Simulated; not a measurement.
## Charge transition levels of Na started on a Zn site next to an O vacancy in wurtzite ZnO

Supercell of 95 atoms (a = 9.690 Å, b = 11.189 Å, c = 10.429 Å, α = 90.00°, β = 90.00°, γ = 90.00°), the single k point (¼, ¼, ¼) without its symmetry partners, the program with PAW and plane waves, without spin–orbit coupling. Each charge state was relaxed with PBEsol; other functionals are single points on PBEsol atoms; where several starts ran, each row takes the lowest. The valence top and gap of the host come from its small cell on a dense mesh, with the band extrema sought between the mesh points, lined up by the mean potential. Energies hold the monopole and alignment terms (assumed dielectric constant 8.3) and put the Fermi level at the host's valence top.

PBEsol (host gap 0.70 eV):

```
charge  energy less that of q = +2 (eV)  moment (μB)  nearest atoms to the placed atom or the middle of the vacant sites (Å)
   +2*                            0.000          0.7                                          O 2.17, O 2.17, O 2.21, O 3.21
    +1                           -0.471  0 (no spin)                                          O 2.17, O 2.17, O 2.21, O 3.21
    0*                            0.937          1.0                                          O 2.17, O 2.18, O 2.20, O 3.16
    −1                            1.742  0 (no spin)                                         O 2.17, O 2.17, O 2.19, Zn 3.04
```

Question: Where do the PBEsol transition levels lie? A level (q/q′) is [E(q′) − E(q)]/(q − q′).

Answer: Among the charges computed, from the valence top: (+2/+1) at -0.47 eV (with a starred state), below the gap; (+1/−1) at 1.11 eV, above the gap.

Question: With a host gap of 2.53 eV, estimate where HSE06 puts the levels of the charges +1, 0, −1.

Answer: Among the charges computed, from the valence top: (+1/−1) at 2.23 eV. The state 0 is never the lowest among those computed.

HSE06 (host gap 2.53 eV):

```tsv
charge	energy less that of q = +1 (eV)	moment (μB)	nearest atoms to the placed atom or the middle of the vacant sites (Å)
+1	0.000	0 (no spin)	O 2.17, O 2.17, O 2.21, O 3.21
0	2.489	1.0	O 2.17, O 2.18, O 2.20, O 3.16
−1	4.462	0 (no spin)	O 2.17, O 2.17, O 2.19, Zn 3.04
```

Question: By HSE06 the formation energies against the elements at the valence top are 2.16 eV (q = +1), 4.65 eV (q = 0), 6.63 eV (q = −1). Which of these states is stable with the Fermi level 0.63 eV above the valence top?

Answer: E(q) + q·E_F gives 2.79 eV (q = +1), 4.65 eV (q = 0), 6.00 eV (q = −1), so q = +1 (charges beyond the list could lie lower).

* the charge sits partly or wholly in a band of the host, so this cell can't place a level with this state, and a match or miss with it says little.

A level within a few tenths of an eV of an edge may be shallow, or near the edge only because that functional's gap is too small. A cell of this size at one k point can't place a shallow carrier.

Semilocal functionals tend to spread a hole or an electron that a hybrid traps, and a hybrid on PBEsol atoms lacks the distortion that traps it.

Each state relaxed from few starts and may have missed a lower structure; the structure can change with the charge, also beyond the atoms listed.

The alignment term reaches 0.74 eV here, and the levels are uncertain by a good part of that.

By PBEsol the host's top filled band at this k point lies 0.10 eV below the valence top and its lowest empty band 0.96 eV above the conduction edge. A charge in those bands shifts the levels by as much, and the point-charge term doesn't apply to it.

A level outside the gap means that one of its two charge states isn't stable for a Fermi level in the gap, in this cell.

In HSE06 the pair passes directly from +1 to −1 at 2.23 eV, high in the gap, so the second electron costs less than the first. Simple electron counting explains the charges: Na has one valence electron fewer than Zn and takes one of the two that the missing oxygen leaves behind. The +1 state then corresponds to an empty vacancy orbital, and −1 to a doubly filled one built mainly from Zn dangling bonds. Filling it draws the surrounding Zn atoms together, which probably outweighs the repulsion between the electrons, as at the isolated oxygen vacancy. The Zn at 3.04 Å from Na in the −1 state fits this picture, while the nearly constant short Na–O distances suggest that Na itself hardly takes part in the redox step.

Among the charges computed with HSE06, +1 is lowest for a Fermi level near the valence top, so the pair would there compensate holes, not supply them. Whether Na and the vacancy bind at all isn't shown, since the separated defects are missing.

Time and hardware: 17 of the runs behind this took 0.2 s to 14 min of wall time each (median 7 s), on 7 to 8 threads of Arm Neoverse V2 (where recorded), plus one NVIDIA GB200 or GB300 GPU for 13 of the runs. Among them: PBEsol single point (5 runs), 0.2 to 24 s each on 7 to 8 threads, plus one NVIDIA GB300 GPU for 3 of the runs; PBEsol relaxation (3 runs, 95 atoms), 5.7 to 8.2 s each on one NVIDIA GB200 GPU, with 8 threads; HSE06 single point (8 runs), 3.9 s to 14 min each on 7 to 8 threads, plus one NVIDIA GB200 or GB300 GPU for 6 of the runs. The times give a sense of scale, and aren't a controlled comparison. Some machines were shared, so the times are rough. The program was a development build.
